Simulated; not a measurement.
Theory: DFT PBE, scalar-relativistic, plane waves, PAW. All cells share a 420 eV cutoff and Γ-centred k meshes spaced at most about 0.3 Å⁻¹ (about 0.25 or finer for metals, 2π included). Spin is collinear in cells that carry moments; the others ran without spin or lost their moments.

All energies are static (0 K, no zero-point motion).

Two relaxed structures of ZrMn2N2:

A. (no moments)

Space group P-3m1 (No. 164). a = 3.016 Å, b = 3.016 Å, c = 6.615 Å, α = 90.00°, β = 90.00°, γ = 120.00°
```csv
atom,site,symmetry,x,y,z
Zr,1a,-3m.,0.0000,0.0000,0.0000
Mn,2d,3m.,0.3333,0.6667,0.6520
N,2d,3m.,0.3333,0.6667,0.2226
```

B. (parallel moments up to 2.1 μB)

Space group Immm (No. 71). a = 3.083 Å, b = 3.859 Å, c = 9.678 Å, α = 90.00°, β = 90.00°, γ = 90.00°
| atom | site | symmetry | x | y | z |
| --- | --- | --- | --- | --- | --- |
| Zr | 2a | mmm | 0.0000 | 0.0000 | 0.0000 |
| Mn | 4i | mm2 | 0.0000 | 0.0000 | 0.6959 |
| N | 4j | mm2 | 0.0000 | 0.5000 | 0.6661 |

Question: Which is lower in energy, and by how much?

Answer: B is lower, by 83 meV/atom. A has space group P-3m1 (No. 164), 10.4 Å³/atom and no gap on its mesh; B has space group Immm (No. 71), 11.5 Å³/atom and no gap. Counting N atoms around Mn and Zr (those within 1.25 times the shortest such distance or 1.15 times the sum of covalent radii, 1.27 where that leaves under three), A has Zr 6, Mn 3 and B has Zr 4, Mn 4. Their magnetic states differ too, which can make part of the margin. The lower one is the more open, so pressure narrows the difference. In A, Zr is surrounded by 6 N at 2.28 Å, 6 Mn at 2.89 Å and 6 Zr at 3.02 Å; Mn is surrounded by 3 N at 1.93 Å, 3 Mn at 2.66 Å, 1 N at 2.84 Å and 3 Zr at 2.89 Å; around N lie 3 Mn at 1.93 Å and 3 Zr at 2.28 Å. In B, Zr is surrounded by 4 N at 2.23 Å, 10 Mn at 2.94–3.11 Å and 2 Zr at 3.08 Å; around Mn lie 4 N at 1.95–2.04 Å, 4 Mn at 2.68 Å, 5 Zr at 2.94–3.11 Å and 2 Mn at 3.08 Å; N is surrounded by 4 Mn at 1.95–2.04 Å and 2 Zr at 2.23 Å. Both come from invented guesses.

Another magnetic order may lie lower. Cells relaxed within their symmetry can be saddle points.
